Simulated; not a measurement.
Method: DFT PBE, scalar-relativistic, plane waves, PAW, and for the lanthanide a 4f-in-core norm-conserving potential. All cells share a 770 eV cutoff and Γ-centred k meshes spaced at most about 0.3 Å⁻¹ (about 0.25 or finer for metals, 2π included). No spin polarisation.

All energies are static (0 K, no zero-point motion).

Two forms of Er₄Br were relaxed alike.

A.

```cif
data_structure
_symmetry_space_group_name_H-M 'I4/mmm'
_symmetry_Int_Tables_number 139
_cell_length_a 5.6126
_cell_length_b 5.6126
_cell_length_c 9.3707
_cell_angle_alpha 90.000
_cell_angle_beta 90.000
_cell_angle_gamma 90.000
_cell_volume 295.19
loop_
_atom_site_label
_atom_site_type_symbol
_atom_site_symmetry_multiplicity
_atom_site_Wyckoff_symbol
_atom_site_fract_x
_atom_site_fract_y
_atom_site_fract_z
_atom_site_occupancy
Er1 Er 4 c 0.00000 0.50000 0.00000 1
Er2 Er 4 e 0.00000 0.00000 0.20475 1
Br1 Br 2 b 0.50000 0.50000 0.00000 1
```

B.

```cif
data_structure
_symmetry_space_group_name_H-M 'Cmmm'
_symmetry_Int_Tables_number 65
_cell_length_a 7.9672
_cell_length_b 10.5834
_cell_length_c 3.5437
_cell_angle_alpha 90.000
_cell_angle_beta 90.000
_cell_angle_gamma 90.000
_cell_volume 298.81
loop_
_atom_site_label
_atom_site_type_symbol
_atom_site_symmetry_multiplicity
_atom_site_Wyckoff_symbol
_atom_site_fract_x
_atom_site_fract_y
_atom_site_fract_z
_atom_site_occupancy
Er1 Er 4 j 0.50000 0.73037 0.50000 1
Er2 Er 4 g 0.20474 0.00000 0.00000 1
Br1 Br 2 c 0.50000 0.00000 0.50000 1
```

Question: Which is lower in energy, and by how much?

Answer: B is lower, by 68 meV/atom. A has space group I4/mmm (No. 139), 29.5 Å³/atom and no gap on its mesh; B has space group Cmmm (No. 65), 29.9 Å³/atom and no gap. In A, around Er on a site of symmetry mmm lie 2 Br at 2.81 Å, 4 Er at 3.40 Å and 8 Er at 3.94–3.97 Å; Er on a site of symmetry 4mm has 1 Br at 2.77 Å, 4 Er at 3.40 Å and 9 Er at 3.84–4.06 Å; around Br lie 6 Er at 2.77–2.81 Å. In B, Er on a site of symmetry m2m has 1 Br at 2.85 Å, 6 Er at 3.43–3.54 Å and 6 Er at 4.01–4.10 Å; around Er on a site of symmetry 2mm lie 2 Br at 2.95 Å, 7 Er at 3.26–3.54 Å and 4 Er at 4.10 Å; Br is surrounded by 6 Er at 2.85–2.95 Å and 2 Br at 3.54 Å. Both come from invented guesses.

Cells relaxed within their symmetry can be saddle points.

The lanthanide is trivalent by construction, without f bands, f moments or other valences.
